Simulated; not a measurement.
These are results of DFT PBE, scalar-relativistic, plane waves, PAW, not measurements. Each cell gets a short relaxation within its symmetry: 420 eV, a coarse mesh through Γ, smearing of 0.2 eV, at most 16 steps to 0.08 eV/Å and 0.8 GPa. No spin polarisation. Energies are free energies per atom, good to about 0.1 eV/atom between metallic cells, end volumes are rough, and groups of ends are read at 0.1 Å.

The elements of YTl4 can share one set of fixed sites in P6/mmm (No. 191) in more than one way. Two unrelaxed cells with guessed sizes:

First order: Y on 1b; Tl on 1a and 3f.

```
Y Tl
1.0
     5.45901    0.00000    0.00000
    -2.72951    4.72764    0.00000
     0.00000    0.00000    7.17455
Y Tl
1 4
Direct
  0.00000 0.00000 0.50000
  0.00000 0.00000 0.00000
  0.50000 0.00000 0.00000
  0.00000 0.50000 0.00000
  0.50000 0.50000 0.00000
```

Second order: Y on 1a; Tl on 3f and 1b.

```
Y Tl
1.0
     6.04363    0.00000    0.00000
    -3.02181    5.23394    0.00000
     0.00000    0.00000    5.29919
Y Tl
1 4
Cartesian
  0.0000 0.0000 0.0000
  3.0218 0.0000 0.0000
  -1.5109 2.6170 0.0000
  1.5109 2.6170 0.0000
  0.0000 0.0000 2.6496
```

Q: Which choice of sites is favoured after relaxing, and by what margin per atom?

A: The second ends lower, by about 0.27 eV/atom. Both keep their space group. The first ends at 43.2 Å³/atom with a = 6.469 Å, c = 5.963 Å. Y has 2 Tl at 2.98 Å; Tl on a site of symmetry 6/mmm has 2 Y at 2.98 Å and 6 Tl at 3.23 Å; Tl on a site of symmetry mmm is surrounded by 6 Tl at 3.23 Å. The second ends at 43.3 Å³/atom with a = 6.412 Å, c = 6.081 Å. Around Y lie 8 Tl at 3.04–3.21 Å; Tl on a site of symmetry mmm has 4 Tl at 3.21 Å and 2 Y at 3.21 Å; Tl on a site of symmetry 6/mmm is surrounded by 2 Y at 3.04 Å. The lowest end of the whole screen lies 0.24 eV/atom under the better of the two.

Spin–orbit coupling, which can matter for Tl, is left out. Both are trial structures, held by their symmetry.

Of two of the runs behind this (PBE cell relaxation; inputs of 5 atoms), the shorter needed 10 s of wall time and the longer 17 s, on one thread of Intel Xeon Platinum 8488C (Sapphire Rapids). Launch command: `dft run input.yaml --threads 1 --pin off --max-ram 2560MiB --backend cpu --events-out ev --progress --plain --runs-dir out`. The hosts were shared, so the times are rough. The program was a development build.
